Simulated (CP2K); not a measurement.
# NaCl at PBE/SZV: moving one setting at a time, part 2 of 2

Which settings matter? One reference run, then one change at a time; some changes are unwise on purpose.

CP2K 2026.2. Earlier steps stand in the parts before.

### Step 6. Change: EPS_SCF = 1e-9

The input, run.inp:

```
&GLOBAL
 PROJECT run
 RUN_TYPE ENERGY_FORCE
 PRINT_LEVEL LOW
&END GLOBAL
&FORCE_EVAL
 METHOD QS
 STRESS_TENSOR ANALYTICAL
 &DFT
  BASIS_SET_FILE_NAME BASIS_MOLOPT
  POTENTIAL_FILE_NAME GTH_POTENTIALS
  &QS
   EXTRAPOLATION USE_GUESS
  &END QS
  &MGRID
   CUTOFF 700
   REL_CUTOFF 50
  &END MGRID
  &XC
   &XC_FUNCTIONAL PBE
   &END XC_FUNCTIONAL
  &END XC
  &KPOINTS
   SCHEME MONKHORST-PACK 5 5 5
   SYMMETRY F
   FULL_GRID F
  &END KPOINTS
  &SCF
   ADDED_MOS 8
   EPS_SCF 1e-9
   MAX_SCF 80
   &DIAGONALIZATION
   &END DIAGONALIZATION
   &MIXING
    METHOD BROYDEN_MIXING
    ALPHA 0.3
   &END MIXING
   &SMEAR
    METHOD FERMI_DIRAC
    ELECTRONIC_TEMPERATURE [K] 232
   &END SMEAR
   &PRINT
    &ITERATION_INFO
    &END ITERATION_INFO
   &END PRINT
  &END SCF
  &PRINT
   &BAND_STRUCTURE
    FILE_NAME bands.bs
    ADDED_MOS 6
    &KPOINT_SET
     UNITS B_VECTOR
     SPECIAL_POINT 0.00000000 0.00000000 0.00000000
     NPOINTS 0
    &END KPOINT_SET
    &KPOINT_SET
     UNITS B_VECTOR
     SPECIAL_POINT 0.50000000 0.00000000 0.50000000
     NPOINTS 0
    &END KPOINT_SET
    &KPOINT_SET
     UNITS B_VECTOR
     SPECIAL_POINT 0.62500000 0.25000000 0.62500000
     NPOINTS 0
    &END KPOINT_SET
    &KPOINT_SET
     UNITS B_VECTOR
     SPECIAL_POINT 0.37500000 0.37500000 0.75000000
     NPOINTS 0
    &END KPOINT_SET
    &KPOINT_SET
     UNITS B_VECTOR
     SPECIAL_POINT 0.50000000 0.50000000 0.50000000
     NPOINTS 0
    &END KPOINT_SET
    &KPOINT_SET
     UNITS B_VECTOR
     SPECIAL_POINT 0.50000000 0.25000000 0.75000000
     NPOINTS 0
    &END KPOINT_SET
   &END BAND_STRUCTURE
  &END PRINT
 &END DFT
 &SUBSYS
  &CELL
   A 3.96361471 0.00000000 0.00000000
   B 1.98180735 3.43259103 0.00000000
   C 1.98180735 1.14419701 3.23627786
  &END CELL
  &COORD
   SCALED
   Na 0.00000000 -0.00000000 -0.00000000
   Cl 0.50000000 0.50000000 0.50000000
  &END COORD
  &KIND Na
   BASIS_SET SZV-MOLOPT-SR-GTH
   POTENTIAL GTH-PBE
  &END KIND
  &KIND Cl
   BASIS_SET SZV-MOLOPT-SR-GTH
   POTENTIAL GTH-PBE
  &END KIND
 &END SUBSYS
 &PRINT
  &STRESS_TENSOR
  &END STRESS_TENSOR
  &FORCES
  &END FORCES
 &END PRINT
&END FORCE_EVAL
```

On the command line:

```console
$ cp2k.psmp -i run.inp
```

What it wrote, shortened:

```text
[...]
 CP2K| version string:                                       CP2K version 2026.2
[...]
                             - Atoms:                                          2
[...]
                             - Spherical basis functions:                      9
[...]
 Number of electrons:                                                         16
[...]
     1 NoMix/Diag. 0.30E+00    0.3     0.88986493       -62.8938849303 -6.29E+01
[...]
    15 Broy./Diag. 0.30E+00    0.5     9.0025E-11       -62.8731618389  3.23E-09
  *** SCF run converged in    15 steps ***
[...]
  Overlap energy of the core charge distribution:               0.00000000000000
  Self energy of the core charge distribution:               -160.65642409561110
  Core Hamiltonian energy:                                     42.29754123105726
  Hartree energy:                                              65.70785492160287
  Exchange-correlation energy:                                -10.22213389596326
  Electronic entropic energy:                                  -0.00000000000000
  Fermi energy:                                                 0.09877697548340
  Total energy:                                               -62.87316183891423
  Total energy (extrapolated to T->0):                        -62.87316183891423
[...]
 ENERGY| Total FORCE_EVAL ( QS ) energy [hartree]            -62.873161836895164
 FORCES| Atomic forces [hartree/bohr]
 FORCES|   Atom     x               y               z               |f|
 FORCES|      1 -1.54022837E-14 -7.42635197E-16  1.06674206E-13   1.07782968E-13
 FORCES|      2 -3.23454350E-15 -1.32472332E-16 -1.16177255E-14   1.20603220E-14
 FORCES| Sum    -1.86368272E-14 -8.75107528E-16  9.50564810E-14
 FORCES| Total atomic force                                       9.68701797E-14
 STRESS| Analytical stress tensor [bar]
 STRESS|                        x                   y                   z
 STRESS|      x        1.09221915866E+04   8.54481455319E+02   6.04209631646E+02
 STRESS|      y        8.54481455319E+02   9.93552164354E+03   3.48840487338E+02
 STRESS|      z        6.04209631646E+02   3.48840487338E+02   9.68885407789E+03
 STRESS| 1/3 Trace                                             1.01821891027E+04
 STRESS| Determinant                                           1.03974160340E+12
[...]
```

Run time: 9.4 s. Hardware: 2 threads of Intel Xeon Platinum 8488C (Sapphire Rapids), shared host; peak memory 0.34 GiB.

Against the reference run the gap moves by 0.00 eV and the energy by 0.0 meV/atom.

### Step 7. Change: ALPHA = 0.05

Changes to run.inp since step 6:

```diff
@@ -29,3 +29,3 @@
    ADDED_MOS 8
-   EPS_SCF 1e-9
+   EPS_SCF 1e-6
    MAX_SCF 80
@@ -35,3 +35,3 @@
     METHOD BROYDEN_MIXING
-    ALPHA 0.3
+    ALPHA 0.05
    &END MIXING
```

On the command line:

```console
$ cp2k.psmp -i run.inp
```

What it wrote, shortened:

```text
[...]
 CP2K| version string:                                       CP2K version 2026.2
[...]
                             - Atoms:                                          2
[...]
                             - Spherical basis functions:                      9
[...]
 Number of electrons:                                                         16
[...]
     1 NoMix/Diag. 0.50E-01    0.3     0.88986493       -62.8938849303 -6.29E+01
[...]
     9 Broy./Diag. 0.50E-01    0.5     0.00000073       -62.8730325425 -2.34E-06
  *** SCF run converged in     9 steps ***
[...]
  Overlap energy of the core charge distribution:               0.00000000000000
  Self energy of the core charge distribution:               -160.65642409561110
  Core Hamiltonian energy:                                     42.29754967667902
  Hartree energy:                                              65.70797490251653
  Exchange-correlation energy:                                -10.22213302607381
  Electronic entropic energy:                                  -0.00000000000000
  Fermi energy:                                                 0.09878007509515
  Total energy:                                               -62.87303254248937
  Total energy (extrapolated to T->0):                        -62.87303254248937
[...]
 ENERGY| Total FORCE_EVAL ( QS ) energy [hartree]            -62.873161836874921
 FORCES| Atomic forces [hartree/bohr]
 FORCES|   Atom     x               y               z               |f|
 FORCES|      1  3.32113013E-14  2.45015751E-14  1.17672850E-13   1.24700510E-13
 FORCES|      2 -3.05373099E-15  1.28761543E-15 -6.69314098E-15   7.46869216E-15
 FORCES| Sum     3.01575703E-14  2.57891906E-14  1.10979709E-13
 FORCES| Total atomic force                                       1.17860329E-13
 STRESS| Analytical stress tensor [bar]
 STRESS|                        x                   y                   z
 STRESS|      x        1.09213181564E+04   8.54479861153E+02   6.04208504371E+02
 STRESS|      y        8.54479861153E+02   9.93465005421E+03   3.48839836509E+02
 STRESS|      z        6.04208504371E+02   3.48839836509E+02   9.68798294856E+03
 STRESS| 1/3 Trace                                             1.01813170531E+04
 STRESS| Determinant                                           1.03947188272E+12
[...]
```

Run time: 5.9 s. Hardware: 2 threads of Intel Xeon Platinum 8488C (Sapphire Rapids), shared host; peak memory 0.33 GiB.

Against the reference run the gap moves by 0.00 eV and the energy by 0.0 meV/atom.

### Step 8. Change: CUTOFF = 30

Changes to run.inp since step 7:

```diff
@@ -15,3 +15,3 @@
   &MGRID
-   CUTOFF 700
+   CUTOFF 30
    REL_CUTOFF 50
@@ -35,3 +35,3 @@
     METHOD BROYDEN_MIXING
-    ALPHA 0.05
+    ALPHA 0.3
    &END MIXING
```

On the command line:

```console
$ cp2k.psmp -i run.inp
```

What it wrote, shortened:

```text
[...]
 CP2K| version string:                                       CP2K version 2026.2
[...]
                             - Atoms:                                          2
[...]
                             - Spherical basis functions:                      9
[...]
 Number of electrons:                                                         16
[...]
     1 NoMix/Diag. 0.30E+00    0.1     0.27851533        38.3563693156  3.84E+01
[...]
     8 Broy./Diag. 0.30E+00    0.2     0.00000099        38.3878611168  2.94E-06
  *** SCF run converged in     8 steps ***
[...]
  Overlap energy of the core charge distribution:               0.00000000000000
  Self energy of the core charge distribution:               -160.65642409561110
  Core Hamiltonian energy:                                     42.04441853587310
  Hartree energy:                                             166.75981021986502
  Exchange-correlation energy:                                 -9.75994354329287
  Electronic entropic energy:                                  -0.00000000000000
  Fermi energy:                                                 0.19076708700429
  Total energy:                                                38.38786111683413
  Total energy (extrapolated to T->0):                         38.38786111683413
[...]
 ENERGY| Total FORCE_EVAL ( QS ) energy [hartree]             38.387861568027070
 FORCES| Atomic forces [hartree/bohr]
 FORCES|   Atom     x               y               z               |f|
 FORCES|      1  1.59667878E-14  1.35999601E-14 -2.72739901E-15   2.11503175E-14
 FORCES|      2 -2.22226187E-14  5.97807741E-15 -8.29797908E-16   2.30276085E-14
 FORCES| Sum    -6.25583086E-15  1.95780375E-14 -3.55719692E-15
 FORCES| Total atomic force                                       2.08587780E-14
 STRESS| Analytical stress tensor [bar]
 STRESS|                        x                   y                   z
 STRESS|      x       -2.10011461560E+08   1.27791246554E+07   9.03620570293E+06
 STRESS|      y        1.27791246554E+07  -2.24767523527E+08   5.21705576569E+06
 STRESS|      z        9.03620570293E+06   5.21705576569E+06  -2.28456539071E+08
 STRESS| 1/3 Trace                                            -2.21078508053E+08
 STRESS| Determinant                                          -1.07214245808E+25
[...]
```

It took 2.5 s on 2 threads of Intel Xeon Platinum 8488C (Sapphire Rapids), shared host; peak memory 0.2 GiB.

Against the reference run the gap moves by -3.39 eV and the energy by +1377726.4 meV/atom.

### Step 9. What moved

The summary covers parts 1 to 2.

| change | ends | gap (eV) | energy (meV/atom) | pressure (GPa) | time |
| --- | --- | --- | --- | --- | --- |
| none | converged | 4.41 | 0 | 1.0 | 5.5 s |
| KPOINTS = 3x3x3 | converged | +0.01 | -5.3 | 0.0 | 5 s |
| CUTOFF = 280 | converged | -0.02 | -4.7 | -1.2 | 3.3 s |
| CUTOFF = 120 | converged | -0.10 | +7289.8 | -205.1 | 3 s |
| EPS_SCF = 1e-9 | converged | 0.00 | 0.0 | 0.0 | 9.4 s |
| ALPHA = 0.05 | converged | 0.00 | 0.0 | 0.0 | 5.9 s |
| CUTOFF = 30 | converged | -3.39 | +1377726.4 | -22108.9 | 2.5 s |

The first row holds values, the others changes from it. Keys are the program's: temperature in eV (tblite) or K (CP2K), cutoffs in Ry, CUTOFP in Å. Among the numerical settings, CUTOFF = 30 moves the energy most (+1377726.4 meV/atom). The changed runs test settings; they are no properties of the crystal.
